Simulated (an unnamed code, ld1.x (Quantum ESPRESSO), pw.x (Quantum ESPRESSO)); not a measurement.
# Equation-of-state test of one PAW potential (lanthanum)

ld1.x (Quantum ESPRESSO) 7.5 input, shortened:

```
&input
   title='La', zed=57., rel=1, dft='PBE', iswitch=3,
   config='[Xe] 4f0 5d1 6s2 6p0'
 /
 &inputp
   pseudotype=3, lpaw=.true., tm=.true., lloc=-1, rcloc=3.55,
   nlcc=.true., new_core_ps=.true.,
   which_augfun='BESSEL', rmatch_augfun=0.95
 /
8
5S  1  0   2.00   0.00  2.75  3.20  0.0
6S  2  0   2.00   0.00  2.75  3.20  0.0
5P  2  1   6.00   0.00  2.60  3.00  0.0
6P  3  1   0.00   0.00  2.60  3.00  0.0
5D  3  2   1.00   0.00  3.45  4.10  0.0
5D  3  2   0.00   1.80  3.45  4.10  0.0
4F  4  3   0.00   0.00  0.90  1.10  0.0
4F  4  3   0.00   0.30  0.90  1.10  0.0
 &test
   configts(1)='4f0 5s2 5p6 5d1 6s2 6p0'
 /
```

Atomic tests: cutoffs needed: 10 Ry and 15 Ry (the cutoffs (Ry, on a coarse ladder) from which the occupation-weighted sum of valence levels, in a spherical-Bessel basis at the reference potential, stays within 10 and 1 mRy of its value at 400 Ry) The cutoffs count occupied waves only; the empty 4f level needs 100 Ry at the loose tolerance.; ghost test: no extra level below or beside the all-electron valence levels (s, p, d, f tested) (spherical-Bessel basis up to 400 Ry, 20 bohr box); configuration tests: test run stopped at test 1 of 7 (negative rho).

Crystal test: fcc La in pw.x 7.5, no spin, 11³ k-points, Fermi–Dirac smearing 0.01 Ry, cutoffs 40/820 Ry. The lattice is a test structure that the element need not adopt, and mesh and smearing are coarse.

pw.x input:

```
&control
  calculation='scf', prefix='x', pseudo_dir='./', outdir='./tmp', tstress=.true., disk_io='none'
/
&system
  ibrav=0, nat=1, ntyp=1, ecutwfc=40, ecutrho=820, nbnd=13,
  occupations='smearing', smearing='fd', degauss=0.01
/
&electrons
  conv_thr=1e-09, mixing_beta=0.4, electron_maxstep=70
/
ATOMIC_SPECIES
La 1.0 La.UPF
CELL_PARAMETERS angstrom
  0.00000000 2.64454795 2.64454795
  2.64454795 0.00000000 2.64454795
  2.64454795 2.64454795 0.00000000
ATOMIC_POSITIONS crystal
La 0.0000 0.0000 0.0000
K_POINTS automatic
11 11 11 0 0 0
```

```bash
pw.x < La.scf.in > La.scf.out
```

How does the run end?

Failed: no self-consistency to 1e-9 Ry within 70 iterations. The largest radius (4.10 bohr) exceeds half the bond length (3.53 bohr), so the spheres overlap, which is one possible source of error among others. Atomic configuration tests: test run stopped at test 1 of 7 (negative rho). The log shows:

```
     scf convergence threshold =      1.0E-09
     Exchange-correlation= SLA  PW   PBX  PBC
     number of k points=    56  Fermi-Dirac smearing, width (Ry)=  0.0100
     iteration #  1     ecut=    40.00 Ry     beta= 0.40
     negative rho (up, down):  1.231E+01 0.000E+00
     total energy              =    -452.78647242 Ry
     estimated scf accuracy    <     497.38076001 Ry
     iteration #  2     ecut=    40.00 Ry     beta= 0.40
     negative rho (up, down):  7.966E+00 0.000E+00
     total energy              =    -453.16902430 Ry
     estimated scf accuracy    <     560.95045557 Ry
     iteration #  3     ecut=    40.00 Ry     beta= 0.40
     negative rho (up, down):  1.949E+01 0.000E+00
     total energy              =    -483.55447909 Ry
     estimated scf accuracy    <    1698.00869898 Ry
     iteration #  4     ecut=    40.00 Ry     beta= 0.40
     negative rho (up, down):  6.747E+01 0.000E+00
     total energy              =    -279.11650873 Ry
     estimated scf accuracy    <   17648.75745569 Ry
     [... 62 iterations left out ...]
     iteration # 67     ecut=    40.00 Ry     beta= 0.40
     negative rho (up, down):  1.087E+01 0.000E+00
     total energy              =    -456.63988880 Ry
     estimated scf accuracy    <       1.65303034 Ry
     iteration # 68     ecut=    40.00 Ry     beta= 0.40
     negative rho (up, down):  1.184E+01 0.000E+00
     total energy              =    -446.94048002 Ry
     estimated scf accuracy    <     791.10063425 Ry
     iteration # 69     ecut=    40.00 Ry     beta= 0.40
     negative rho (up, down):  3.268E+01 0.000E+00
     total energy              =    -433.16114562 Ry
     estimated scf accuracy    <    7067.47497246 Ry
     iteration # 70     ecut=    40.00 Ry     beta= 0.40
     negative rho (up, down):  2.305E+01 0.000E+00
     total energy              =    -452.76343235 Ry
     estimated scf accuracy    <     554.89277748 Ry
     convergence NOT achieved after  70 iterations: stopping
     Message from routine punch:
     Nothing written, as per user request (disk_io='none')
```
